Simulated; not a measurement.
**Ge: one candidate of a structure search**

Where does this trial cell of Ge go when cell and atoms are let free, and does the end survive a random kick?

Computed with an electronic-structure code (DFT PBE, scalar-relativistic, plane waves, PAW, unless a step's input says otherwise).

1 further run of the same task is left out (it didn't finish).

**1. Starting point**

Symmetry: P6_3/mmc, No. 194, hexagonal system. The conventional cell has a = 4.068 Å, b = 4.068 Å, c = 19.991 Å, α = 90.00°, β = 90.00°, γ = 120.00°. Ge (site symmetry 3m) has 4 Ge at 2.49 to 2.51 Å as nearest neighbours. Ge (site symmetry 3m) is surrounded by 4 Ge at 2.49 Å.

As a file:

```xyz
12
Lattice="4.0676 0.0000 0.0000 -2.0338 3.5226 0.0000 0.0000 0.0000 19.9913" Properties=species:S:1:pos:R:3 pbc="T T T"
Ge    0.0000    0.0000    3.7412
Ge    0.0000    0.0000   13.7369
Ge    0.0000    0.0000    6.2544
Ge    0.0000    0.0000   16.2501
Ge    0.0000    2.3484   10.4117
Ge    2.0338    1.1742    0.4160
Ge    0.0000    2.3484   19.5753
Ge    2.0338    1.1742    9.5796
Ge    0.0000    2.3484   12.9009
Ge    2.0338    1.1742    2.9053
Ge    0.0000    2.3484   17.0860
Ge    2.0338    1.1742    7.0904
```

The start is the relaxed end of an invented cell (made as: 4-connected net of one element (P6_3/mmc, No. 194)), taken up again for a closer look.

**2. The guess as it stands, on a coarse mesh**

File input.yaml:

```yaml
crystal:
  lattice:
    - [4.0675628, 0.0, 0.0]
    - [-2.0337814, 3.5226127, 0.0]
    - [0.0, 0.0, 19.9913056]
  atoms:
    - { symbol: Ge, position: [0.0, 0.0, 0.187143] }
    - { symbol: Ge, position: [0.0, 0.0, 0.687143] }
    - { symbol: Ge, position: [0.0, 0.0, 0.312857] }
    - { symbol: Ge, position: [0.0, 0.0, 0.812857] }
    - { symbol: Ge, position: [0.3333333, 0.6666667, 0.52081] }
    - { symbol: Ge, position: [0.6666667, 0.3333333, 0.02081] }
    - { symbol: Ge, position: [0.3333333, 0.6666667, 0.97919] }
    - { symbol: Ge, position: [0.6666667, 0.3333333, 0.47919] }
    - { symbol: Ge, position: [0.3333333, 0.6666667, 0.645327] }
    - { symbol: Ge, position: [0.6666667, 0.3333333, 0.145327] }
    - { symbol: Ge, position: [0.3333333, 0.6666667, 0.854673] }
    - { symbol: Ge, position: [0.6666667, 0.3333333, 0.354673] }
basis:
  ecutwfc: 420
kpoints:
  mp_grid: { grid: [6, 6, 1] }
hamiltonian:
  xc: pbe
scf:
  occupations: { method: gaussian, width: 0.1 }
  lower_state_search: "off"
output:
  forces: true
  stress: true
  eigenvalues: true
```

Command:

```bash
dft run input.yaml --threads 4 --pin off --max-ram 8192MiB --backend cpu --events-out ev --progress --plain --runs-dir out
```

The log of the run, cut to the lines that bear on the results:

```text
Warning: RAYON_NUM_THREADS=4 ignored (pool sized by the plan → 4); use --threads N
[...]
Pseudopotentials: kind: paw
Pseudopotential: Ge, paw, valence charge 14, recommended cutoff 420 eV (normal), Ge.paw
Functional definition: PBE
[...]
Crystal: 12 atoms, lattice volume = 286.444 Å³
Basis set: ecut = 420 eV, 5551 PW (Γ), exchange–correlation on 60×60×270 points (8 copies of the dense FFT grid, shifted against one another)
Bands: 101, of which v1, the nominal top of the filled ones, is band 84 counted from 1 (83 counted from 0)
Symmetry: 24 space group operations
Space group: P63/mmc (ITA 194), of the structure as read, at distance tolerance 6.6e-5 Å
k-points: 7 of 36
[...]
SCF iter   1: F=—  HF=-51539.592923 eV  |F-HF|=—  |Δ(HF+E_count)|=         —  Δρ=1.35e-3  dr2=6.30e-3  ethr=1.77e-3  ⟨swp⟩=5.7  Hψ=2463  notcnv=0  defer=3
[...]
SCF iter   7: F=-51539.589609 eV  HF=-51539.589609 eV  |F-HF|=1.82e-8  |Δ(HF+E_count)|=   2.37e-8  Δρ=2.83e-6  dr2=9.94e-9  ethr=5.95e-11  ⟨swp⟩=8.6  Hψ=2830  notcnv=0
[...]
SCF converged after 7 iterations
Free energy (F): -51539.589609 eV
[...]
E sigma→0 (E₀):  -51539.586974 eV
Entropy (-TS):   -0.005270 eV (-0.439 meV/atom)
Fermi energy:    7.899693 eV
[...]
--- Forces (eV/Å), atoms counted from 1 ---
  atom   1  Ge    -0.00000000     0.00000000     0.01667627
  atom   2  Ge     0.00000000    -0.00000000     0.01667627
  atom   3  Ge    -0.00000000     0.00000000    -0.01667627
  atom   4  Ge     0.00000000    -0.00000000    -0.01667627
  atom   5  Ge     0.00000000    -0.00000000    -0.00450187
  atom   6  Ge     0.00000000     0.00000000    -0.00450187
  atom   7  Ge     0.00000000    -0.00000000     0.00450187
  atom   8  Ge     0.00000000     0.00000000     0.00450187
[...]
--- Stress (GPa, compression-positive) ---
        0.353124      -0.000000      -0.000000
        0.000000       0.353124      -0.000000
       -0.000000      -0.000000      -0.259920
  P = ⅓ Tr σ = 0.1488 GPa (1.488 kbar)
--- Band table (eV; the first three rows and the last of 7) ---
[...]
```

It took 1.9 s on 4 threads of AMD EPYC 9R14 (Zen 4), shared host; peak memory 0.97 GiB.

The probe gives pressure 0.1 GPa, largest force 0.02 eV/Å, gap on this mesh 0.09 eV. The relaxation goes to the converged mesh at once.

**3. Full relaxation**

input.yaml: that of step 2 with these lines changed.

```diff
@@ -21,3 +21,3 @@
 kpoints:
-  mp_grid: { grid: [6, 6, 1] }
+  mp_grid: { grid: [12, 12, 2] }
 hamiltonian:
@@ -25,4 +25,3 @@
 scf:
-  occupations: { method: gaussian, width: 0.1 }
-  lower_state_search: "off"
+  occupations: { method: gaussian, width: 0.01 }
 output:
@@ -31 +30,6 @@
   eigenvalues: true
+relax:
+  adjacent_minimum: "off"
+  f_tol: 0.01
+  max_steps: 80
+  cell: { stress_tol: 0.05 }
```

Command:

```bash
dft run input.yaml --threads 4 --pin off --max-ram 8192MiB --backend cpu --events-out ev --progress --plain --runs-dir out
```

The log of the run, cut to the lines that bear on the results:

```text
Warning: RAYON_NUM_THREADS=4 ignored (pool sized by the plan → 4); use --threads N
[...]
[... 3 set-up lines as earlier in the session ...]
[...]
Crystal: 12 atoms, lattice volume = 286.444 Å³
Basis set: ecut = 420 eV, 5551 PW (Γ), exchange–correlation on 60×60×270 points (8 copies of the dense FFT grid, shifted against one another)
Bands: 101, of which v1, the nominal top of the filled ones, is band 84 counted from 1 (83 counted from 0)
[... 2 set-up lines as earlier in the session ...]
k-points: 38 of 288
[...]
SCF iter   1: F=—  HF=-51539.743117 eV  |F-HF|=—  |Δ(HF+E_count)|=         —  Δρ=1.59e-3  dr2=9.65e-3  ethr=1.77e-3  ⟨swp⟩=6.1  Hψ=12801  notcnv=0  defer=24
[...]
    - [4.067562790595795, 0.0, 0.0]
    - [-2.0337813952978974, 3.522612708144281, 0.0]
    - [0.0, 0.0, 19.9913056]
  atoms:
    - { symbol: Ge, position: [0.0, 0.0, 0.18714300000000003] }
    - { symbol: Ge, position: [0.0, 0.0, 0.6871430000000001] }
    - { symbol: Ge, position: [0.0, 0.0, 0.312857] }
    - { symbol: Ge, position: [0.0, 0.0, 0.8128570000000003] }
    - { symbol: Ge, position: [0.33333333333333337, 0.6666666666666667, 0.5208100000000001] }
    - { symbol: Ge, position: [0.6666666666666667, 0.33333333333333337, 0.020810000000000002] }
    - { symbol: Ge, position: [0.33333333333333337, 0.6666666666666667, 0.9791900000000002] }
    - { symbol: Ge, position: [0.6666666666666667, 0.33333333333333337, 0.47919000000000006] }
    - { symbol: Ge, position: [0.33333333333333337, 0.6666666666666667, 0.6453270000000001] }
    - { symbol: Ge, position: [0.6666666666666667, 0.33333333333333337, 0.14532700000000004] }
    - { symbol: Ge, position: [0.33333333333333337, 0.6666666666666667, 0.8546730000000002] }
    - { symbol: Ge, position: [0.6666666666666667, 0.33333333333333337, 0.35467300000000007] }
```

It took 20 s on 4 threads of AMD EPYC 9R14 (Zen 4), shared host; peak memory 1.4 GiB.

The steps of the relaxation:

```csv
step,E - E(step 1) (eV/cell),largest force component (eV/Å),pressure (GPa),volume (Å³)
1,0.0000,0.0018,0.00,286.44
2,0.0000,0.0018,0.00,286.44
```

Step 1 is the start. Step 2 repeats the geometry before it on a plane-wave basis chosen anew for that cell, so its energy need not be comparable with the rows above.

|  | before | after | change |
| --- | --- | --- | --- |
| a (Å) | 4.068 | 4.068 | 0.0 % |
| b (Å) | 4.068 | 4.068 | 0.0 % |
| c (Å) | 19.991 | 19.991 | 0.0 % |
| volume (Å³/atom) | 23.87 | 23.87 | 0.0 % |
| shortest distance (Å) | 2.489 | 2.489 | 0.0 % |
| space group (0.01 Å) | P6_3/mmc | P6_3/mmc | same |

The run keeps the 24 symmetry operations of the start, so it could not have lowered the symmetry.

**4. Reference for the kick test**

File input.yaml:

```yaml
crystal:
  lattice:
    - [4.0675627906, 0.0, 0.0]
    - [-2.0337813953, 3.5226127081, 0.0]
    - [0.0, 0.0, 19.9913056]
  atoms:
    - { symbol: Ge, position: [0.0, 0.0, 0.187143] }
    - { symbol: Ge, position: [0.0, 0.0, 0.687143] }
    - { symbol: Ge, position: [0.0, 0.0, 0.312857] }
    - { symbol: Ge, position: [0.0, 0.0, 0.812857] }
    - { symbol: Ge, position: [0.3333333333, 0.6666666667, 0.52081] }
    - { symbol: Ge, position: [0.6666666667, 0.3333333333, 0.02081] }
    - { symbol: Ge, position: [0.3333333333, 0.6666666667, 0.97919] }
    - { symbol: Ge, position: [0.6666666667, 0.3333333333, 0.47919] }
    - { symbol: Ge, position: [0.3333333333, 0.6666666667, 0.645327] }
    - { symbol: Ge, position: [0.6666666667, 0.3333333333, 0.145327] }
    - { symbol: Ge, position: [0.3333333333, 0.6666666667, 0.854673] }
    - { symbol: Ge, position: [0.6666666667, 0.3333333333, 0.354673] }
basis:
  ecutwfc: 420
kpoints:
  mp_grid: { grid: [6, 6, 1] }
hamiltonian:
  xc: pbe
scf:
  occupations: { method: gaussian, width: 0.2 }
  lower_state_search: "off"
output:
  forces: true
  stress: true
  eigenvalues: true
```

Command:

```bash
dft run input.yaml --threads 4 --pin off --max-ram 8192MiB --backend cpu --events-out ev --progress --plain --runs-dir out
```

The log of the run, cut to the lines that bear on the results:

```text
[...]
SCF converged after 7 iterations
Free energy (F): -51539.595944 eV
[...]
E sigma→0 (E₀):  -51539.588412 eV
Entropy (-TS):   -0.015065 eV (-1.255 meV/atom)
Fermi energy:    7.888078 eV
[...]
--- Forces (eV/Å), atoms counted from 1 ---
  atom   1  Ge     0.00000000     0.00000000     0.00497787
  atom   2  Ge     0.00000000    -0.00000000     0.00497787
  atom   3  Ge     0.00000000     0.00000000    -0.00497787
  atom   4  Ge     0.00000000    -0.00000000    -0.00497787
  atom   5  Ge     0.00000000    -0.00000000    -0.01047841
  atom   6  Ge     0.00000000     0.00000000    -0.01047841
  atom   7  Ge     0.00000000    -0.00000000     0.01047841
  atom   8  Ge    -0.00000000     0.00000000     0.01047841
[...]
--- Stress (GPa, compression-positive) ---
        0.347906       0.000000       0.000000
        0.000000       0.347906      -0.000000
        0.000000      -0.000000      -0.250326
  P = ⅓ Tr σ = 0.1485 GPa (1.485 kbar)
--- Band table (eV; the first three rows and the last of 7) ---
[...]
```

It took 1.9 s on 4 threads of AMD EPYC 9R14 (Zen 4), shared host; peak memory 0.98 GiB.

The cell holds 12 atoms.

[end of part 1 of 2]
